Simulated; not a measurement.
input.yaml

```yaml
crystal:
  lattice:
    - [2.5170899966, 0.0, 0.0]
    - [-1.2585449983, 2.1798638807, 0.0]
    - [0.0, 0.0, 8.1028867377]
  atoms:
    - { symbol: Mn, position: [1.0, 0.0, 0.0] }
    - { symbol: Mn, position: [1.0, 0.0, 0.5] }
    - { symbol: Mn, position: [0.3333333333, 0.6666666667, 0.25] }
    - { symbol: Mn, position: [0.6666666667, 0.3333333333, 0.75] }
hamiltonian:
  xc: blyp
  pseudopotentials:
    kind: paw
    paw:
      Mn: "pseudopotentials/Mn.paw"
basis:
  ecutwfc: 420
  fft_grid_basis: typed
kpoints:
  mp_grid: { grid: [16, 16, 5], shift: [0, 0, 0] }
magnetization:
  spin_polarized: false
scf:
  occupations: { method: fermi_dirac, width: 0.1 }
  lower_state_search: "off"
output:
  stress: true
```

Terminal output

```
Engine: dft, aarch64-unknown-linux-gnu
Pseudopotentials: kind: paw
Pseudopotential: Mn, paw, valence charge 15, recommended cutoff 420 eV (normal) 
Functional definition: BLYP
  parameter beta = 0.0042
  parameter a = 0.04918
  parameter b = 0.132
  parameter c = 0.2533
  parameter d = 0.349
  exchange = b88_x(beta = beta)
  correlation = lyp_c(a = a, b = b, c = c, d = d)
Crystal: 4 atoms, lattice volume = 44.460 Å³
Basis set: ecut = 420 eV, 873 PW (Γ), exchange–correlation on 36×36×120 points (8 copies of the dense FFT grid, shifted against one another)
Bands: 36, of which v1, the nominal top of the filled ones, is band 30 counted from 1 (29 counted from 0)
Symmetry: 24 space group operations
Space group: P63/mmc (ITA 194), of the structure as read, at distance tolerance 3.5e-5 Å
k-points: 90 of 1280
Non-local potential: Mn, projectors of the file, l = 0: 3, l = 1: 2, l = 2: 3, l = 3: 1
PAW form: soft (Blöchl's): semilocal exchange-correlation on the pseudo side does not see the compensation charge
PAW frozen core: Mn, regenerated for the run's functional, and the local potential with it (the file was generated under x = pbe(κ = 0.804, μ = 0.2195149727645171), c = pbe(β = 0.06672455060314922))
PAW one-centre angular grid: Mn, 590 points (default); XC on 64 Gauss nodes
Initial density: superposition of atomic densities (neutral atoms: chi_scale 0, normalization atom), corrected by the library's trained network
Initial wavefunctions: pseudopotential atomic-orbital guess
Functional: x = b88, c = lyp
SCF iter   1: F=—  HF=-15624.238020 eV  |F-HF|=—  |Δ(HF+E_count)|=         —  Δρ=3.31e-2  dr2=3.54e-1  ethr=1.77e-3  ⟨swp⟩=5.0  Hψ=20756  notcnv=0
automatic band count: the SCF goes on with 42 bands, as 36 were too few: the levels above may hold too much charge
SCF iter   2: F=—  HF=-15624.183224 eV  |F-HF|=—  |Δ(HF+E_count)|=   5.48e-2  Δρ=1.61e-2  dr2=9.27e-2  ethr=5.90e-4  ⟨swp⟩=2.0  Hψ=5240  notcnv=0  defer=56
SCF iter   3: F=—  HF=-15624.164571 eV  |F-HF|=—  |Δ(HF+E_count)|=   1.87e-2  Δρ=1.87e-3  dr2=1.55e-3  ethr=1.55e-4  ⟨swp⟩=2.0  Hψ=5846  notcnv=0  defer=56
SCF iter   4: F=—  HF=-15624.164598 eV  |F-HF|=—  |Δ(HF+E_count)|=   2.65e-5  Δρ=1.07e-3  dr2=2.92e-4  ethr=2.59e-6  ⟨swp⟩=2.4  Hψ=6053  notcnv=0  defer=56
SCF iter   5: F=—  HF=-15624.164561 eV  |F-HF|=—  |Δ(HF+E_count)|=   3.69e-5  Δρ=1.82e-4  dr2=7.54e-6  ethr=4.86e-7  ⟨swp⟩=2.2  Hψ=5427  notcnv=0  defer=56
SCF iter   6: F=—  HF=-15624.164547 eV  |F-HF|=—  |Δ(HF+E_count)|=   1.39e-5  Δρ=3.38e-5  dr2=2.33e-7  ethr=1.26e-8  ⟨swp⟩=2.0  Hψ=5079  notcnv=0  defer=56
SCF iter   7: F=-15624.164547 eV  HF=-15624.164547 eV  |F-HF|=5.73e-8  |Δ(HF+E_count)|=   1.70e-8  Δρ=1.54e-5  dr2=7.85e-8  ethr=1.67e-10  ⟨swp⟩=4.3  Hψ=12570  notcnv=0
SCF 1 converged in 7 iterations: F = -15624.164547 eV  dr2 = 7.85e-8
SCF converged after 7 iterations
Free energy (F): -15624.164547 eV
Harris-Foulkes:  -15624.164547 eV  (|F-HF|=5.73e-8)
Internal energy: -15623.978794 eV  (E = F + TS)
E sigma→0 (E₀):  -15624.071670 eV
Entropy (-TS):   -0.185753 eV (-46.438 meV/atom)
Fermi energy:    19.942744 eV
--- Per-component energies (eV) ---
  E_band       = -641.239255
  E_kinetic    = 1233.581586
  E_local      = -6407.489297  (includes V_loc(G=0)·N_el)
  E_nonlocal   = 945.696097
  E_hartree    = 2670.120872
  E_xc         = -454.408203
  E_vxc        = -580.951469  (∫ρ·V_xc dr)
  E_paw        = -5225.708570  (= ΣΔE_a)
  E_vpaw       = -1172.303791  (= ΣTr[D̂ρ^β])
  E_aug_tail   = -0.000037  (compensation charges beyond the density's cutoff)
  E_ewald      = -8385.820771
  E_core_change = 0.049529  (= ΣΔE_core)
  E_smearing   = -0.185753  (= −TS)
  E_closure    = -0.000000  (closes the sum)
  Σ components = -15624.164547   (vs F -15624.164547, Δ=0.00e0)
--- Stress (GPa, compression-positive) ---
       -0.027576      -0.000000       0.000000
        0.000000      -0.027576       0.000000
        0.000000       0.000000      -0.062000
  P = ⅓ Tr σ = -0.0391 GPa (-0.391 kbar)
```

Time and hardware: the BLYP equation of state behind this (4 atoms in its input) took 4.9 s of wall time on 2 threads (processor not recorded). The program was a development build.
